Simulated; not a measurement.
# A trial form of NbAg3Te3

Level of theory: DFT PBE, scalar-relativistic, plane waves, PAW. Cutoff 420 eV, Gaussian smearing, Γ-centred meshes. Cell and atoms relax first on a coarse mesh, the cell is then made exact in the group found at 0.06 to 0.08 Å, and last on a converged mesh; the steps can't lower the symmetry of their start. A test start found moments, so the last steps have collinear spin.

The cell of NbAg3Te3 is invented: random cell by space group and Wyckoff sites (P4mm, No. 99). Its size is a rough estimate.

Space group P4mm (No. 99). a = 5.216 Å, b = 5.216 Å, c = 7.481 Å, α = 90.00°, β = 90.00°, γ = 90.00°
```
atom  site  symmetry       x       y       z
  Nb    1b       4mm  0.5000  0.5000  0.1355
  Ag    2c      2mm. 0.5000  0.0000  0.3819
  Ag    1b       4mm  0.5000  0.5000  0.8006
  Te    1a       4mm  0.0000  0.0000  0.5544
  Te    2c      2mm. 0.5000  0.0000  0.8812
```

Energies over the elements count from the elements' standard structures at the same level, with no fitted energy shifts.

Question: Where does the relaxation end?

Answer: The symmetry stays P4mm (No. 99). The volume per atom shrinks by 16.6 %, from 29.1 to 24.2 Å³. The shortest distance goes from 2.51 Å (Nb–Ag) to 2.77 Å (Nb–Te). The ratio c/a of the conventional cell changes by a factor of 0.85. The end is written in a standard setting, so origin, axes and order of atoms can differ from the start's. Conventional cell: a = 5.188 Å, c = 6.307 Å. Nb is surrounded by 4 Te at 2.77 Å and 6 Ag at 3.02–3.29 Å; Ag on a site of symmetry 2mm is surrounded by 3 Te at 2.82–2.90 Å, 2 Ag at 2.84 Å, 2 Nb at 3.19 Å, 1 Te at 3.48 Å and 4 Ag at 3.67 Å; around Ag on a site of symmetry 4mm lie 4 Ag at 2.84 Å, 1 Nb at 3.02 Å, 1 Nb at 3.29 Å and 8 Te at 3.48–3.67 Å; Te on a site of symmetry 4mm is surrounded by 4 Ag at 2.90 Å, 4 Te at 3.39 Å and 4 Ag at 3.67 Å; Te on a site of symmetry 2mm is surrounded by 2 Nb at 2.77 Å, 1 Ag at 2.82 Å, 2 Te at 3.39 Å and 3 Ag at 3.48 Å.

```
Nb Ag Te
1.0
     5.18797    0.00000    0.00000
     0.00000    5.18797    0.00000
     0.00000    0.00000    6.30662
Nb Ag Te
1 3 3
Direct
  0.50000 0.50000 0.10874
  0.50000 0.00000 0.40196
  0.00000 0.50000 0.40196
  0.50000 0.50000 0.58719
  0.00000 0.00000 0.60834
  0.50000 0.00000 0.95429
  0.00000 0.50000 0.95429
```

Question: How does it come out in energy, and is it a metal?

Answer: The energy over the elements is +0.14 eV/atom and the gap on the 6×6×6 mesh of the 7-atom cell is 0 eV (a metal). The net moment per atom is 0.00 μB and the moment by site is all under 0.1 μB.

It can't be a ground state, since the elements alone are lower.

The last run used collinear spin and Gaussian smearing of 0.10 eV. Spin–orbit coupling, which can matter for Te, is left out. The reference form of Te is held partly by dispersion forces, which this level lacks. Symmetry constrained the relaxation, so the result can be a saddle point. Another cell of the same search, in R3m, lies 73 meV/atom lower, so this cell isn't the stable form at this level. Site moments count only spheres around the atoms; the net moment includes the space between them.

Wall-clock times with 7 atoms in the input, where recorded: PBE single point, 74 s on one thread; PBE cell relaxation (3 runs), 30 s to 14 min each on 1 to 4 threads. They ran on AMD EPYC 7R43 (Zen 3). Launch command of the longest: `dft run input.yaml --threads 1 --pin off --max-ram 2560MiB --backend cpu --events-out ev --progress --plain --runs-dir out`. Each time covers all that its run computed. The hosts were shared, so the times are rough. The program was a development build.
